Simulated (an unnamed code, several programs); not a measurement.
CaTiO₃ built on the cubic perovskite prototype, relaxed with PBE in the unnamed code (plane waves, PAW): it is cubic, Pm-3m (No. 221); a = 3.882 Å in the conventional setting, 11.70 Å³ an atom. Ca is surrounded by 12 O at 2.75 Å; Ti is surrounded by 6 O at 1.94 Å; O is surrounded by 2 Ti at 1.94 Å and 4 Ca at 2.75 Å. The cell was then scaled with its shape and fractional coordinates held. Note: simulated data, non-magnetic, for a generated structure that need not be the stable one.

```csv
V (Å³/atom),E (meV/atom)
11.000,25.88
11.351,6.10
11.702,0.00
12.404,20.86
```

Q: Pass a cubic E = c₀ + c₁u + c₂u² + c₃u³, with u = V − 11.614 Å³, through these points.

A: c₀ = 0.35, c₁ = -8.311, c₂ = 49.452, c₃ = -7.6890 (meV and Å³).

Q: Where is the minimum, and what bulk modulus follows?

A: dE/du = 0 at u = +0.086, so V₀ = 11.70 Å³. B = V₀ d²E/dV² = 11.70 × (2c₂ + 6c₃u) = 11.70 × 94.949 = 1111 meV/Å³, and 1 meV/Å³ is 0.16022 GPa: 178 GPa. A third-order Birch-Murnaghan fit to all five points gives 11.70 Å³ and 176 GPa.

Q: Predict the energy and the pressure at the withheld volume, 12.053 Å³.

A: With u = +0.439: E ≈ 5.58 meV and P = −dE/dV ≈ -4.91 GPa. The run gives 5.52 meV and, from its stress, -4.88 GPa.

Cost: 5 of the runs behind this (PBE single point; inputs of 5 atoms) took 1.1 to 1.2 s of wall time each (median 1.1 s), on 2 threads of Arm Neoverse V1. Launch command: `dft run input.yaml --threads 2 --pin off --max-ram 3686MiB --backend cpu --events-out ev --progress --plain --runs-dir out`. The hosts were shared, and the unnamed code was a development build.
